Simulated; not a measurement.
HfGe3O8 on the sites of monoclinic HfO2 (relaxed group P2), relaxed with r2SCAN. The symmetry is P2 (No. 3, monoclinic); conventional cell a = 4.530 Å, b = 5.354 Å, c = 4.890 Å, β = 92.8°, 9.87 Å³ an atom. Hf is surrounded by 6 O at 2.01–2.18 Å; Ge is surrounded by 6 O at 1.83–1.98 Å; Ge is surrounded by 6 O at 1.90–1.97 Å; Ge is surrounded by 6 O at 1.83–1.99 Å; O is surrounded by 2 Ge at 1.83–1.91 Å and 1 Hf at 2.01 Å; O is surrounded by 2 Ge at 1.87–1.97 Å and 1 Hf at 2.04 Å; O is surrounded by 3 Ge at 1.91–1.99 Å; O is surrounded by 2 Ge at 1.83–1.90 Å and 1 Hf at 2.18 Å.

3 runs of the program on this cell differ in the functional (and in the settings that go with it). Levels are in eV from each run's valence top; v1 is the last filled band, c1 the first empty one.

Run A, mean stress 0.0 GPa (compression positive):

| point | v5 | v3 | v1 | c1 | c2 | c3 |
| --- | --- | --- | --- | --- | --- | --- |
| Γ | -0.83 | -0.28 | -0.01 | 3.44 | 5.55 | 6.31 |
| Z | -1.35 | -0.70 | -0.06 | 4.71 | 5.95 | 6.35 |
| D | -1.07 | -0.68 | -0.35 | 5.56 | 5.88 | 6.24 |

Run B, mean stress -1.0 GPa (compression positive):

| point | v5 | v3 | v1 | c1 | c2 | c3 |
| --- | --- | --- | --- | --- | --- | --- |
| Γ | -0.87 | -0.28 | 0.00 | 5.32 | 7.59 | 8.39 |
| Z | -1.34 | -0.69 | -0.06 | 6.71 | 7.99 | 8.45 |
| D | -1.01 | -0.71 | -0.38 | 7.61 | 7.95 | 8.33 |

Run C, mean stress -1.0 GPa (compression positive):

| point | v5 | v3 | v1 | c1 | c2 | c3 |
| --- | --- | --- | --- | --- | --- | --- |
| Γ | -0.87 | -0.28 | 0.00 | 4.59 | 6.82 | 7.62 |
| Z | -1.33 | -0.69 | -0.06 | 5.95 | 7.22 | 7.67 |
| D | -1.01 | -0.71 | -0.38 | 6.84 | 7.17 | 7.56 |

Task: Match the runs to r2SCAN, HSE06, PBE0.

Result: A is r2SCAN, B is PBE0, C is HSE06. In order of the gap: r2SCAN 3.44, HSE06 4.59, PBE0 5.32 eV. The stress vanishes for r2SCAN, which relaxed the cell.

No spin polarisation. The prototype was imposed, so other structures may be more stable.

The runs are scalar-relativistic, without spin-orbit coupling.

The program warns that its thresholds are loose for a hybrid's stress.

The meshes of the hybrids are coarse, so their gaps aren't converged to the digits shown.

Wall time of the runs with 12 atoms in the input: r2SCAN single point, 13 s; PBE band structure, 19 s; r2SCAN relaxation, 28 s; HSE06 single point, 1.8 min; PBE relaxation, 2.4 min; PBE0 single point, 2.7 min. They ran on one NVIDIA H100 GPU, with 2 threads of AMD EPYC 7R13 (Zen 3). This isn't a like-for-like benchmark. The hosts were shared, so the times are rough. The program was a development build.
